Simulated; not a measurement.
Computed with DFT PBE, scalar-relativistic, plane waves, PAW. Cutoff 420 eV, Γ-centred meshes of about 0.25 Å⁻¹ or finer for metals and 0.3 Å⁻¹ for insulators (2π included), Gaussian smearing. No spin polarisation.

These are static total energies at zero pressure.

Two forms of KH₂Cl₃ were relaxed alike.

1.

```
K H Cl
1.0
     5.73931   -3.13082    0.00000
     5.73931    3.13082    0.00000
    -2.72279    0.00000    4.92046
K H Cl
1 2 3
Direct
  0.00000 0.00000 0.00000
  0.68759 0.68759 0.18880
  0.31241 0.31241 0.81120
  0.82407 0.82407 0.32524
  0.50000 0.50000 0.00000
  0.17593 0.17593 0.67476
```

2.

```
K H Cl
1.0
    -2.54031    2.54031    6.43736
     2.54031   -2.54031    6.43736
     2.54031    2.54031   -6.43736
K H Cl
1 2 3
Direct
  0.00000 0.00000 0.00000
  0.34274 0.34274 0.00000
  0.65726 0.65726 0.00000
  0.23871 0.23871 0.00000
  0.76130 0.76130 0.00000
  0.50000 0.50000 0.00000
```

Problem. Which would you expect to be lower, and how large is the difference?

Solution. Cell 1 is lower, by 72 meV/atom. Cell 1 has space group C2/m (No. 12), 29.5 Å³/atom and a gap of 5.13 eV on its mesh; cell 2 has space group I4/mmm (No. 139), 27.7 Å³/atom and a gap of 4.48 eV. Counting Cl atoms around H and K (those within 1.25 times the shortest such distance or 1.15 times the sum of covalent radii, 1.27 where that leaves under three; a plus sign parts nearer from farther groups), cell 1 has K 6, H 1 and cell 2 has K 2+4, H 1. Both come from trial cells of a structure search, whose lowest cell (Imm2, 25.6 Å³/atom) lies 28 meV/atom below the lower of the two.

Weakly bound directions are ill-defined at this level, which has no dispersion term (C2/m, I4/mmm), and this can change margins and order among such cells. Kohn–Sham gaps at this level usually fall short of measured ones. With hydrogen, zero-point motion can shift such differences by 10 meV/atom or more. With atoms moved at random, cell 1 came back. Cell 2 had no clear such test and can be a saddle point. Some candidate types were left out of the draw beforehand, so a known form may be missing.

Timing: 3 of the runs behind this (PBE cell relaxation; inputs of 6 atoms) needed 22 to 83 s of wall time each, on one thread of Intel Xeon Platinum 8488C (Sapphire Rapids). Launch command: `dft run input.yaml --threads 1 --pin off --max-ram 2560MiB --backend cpu --events-out ev --progress --plain --runs-dir out`. The hosts were shared, so the times are rough. The program was a development build.
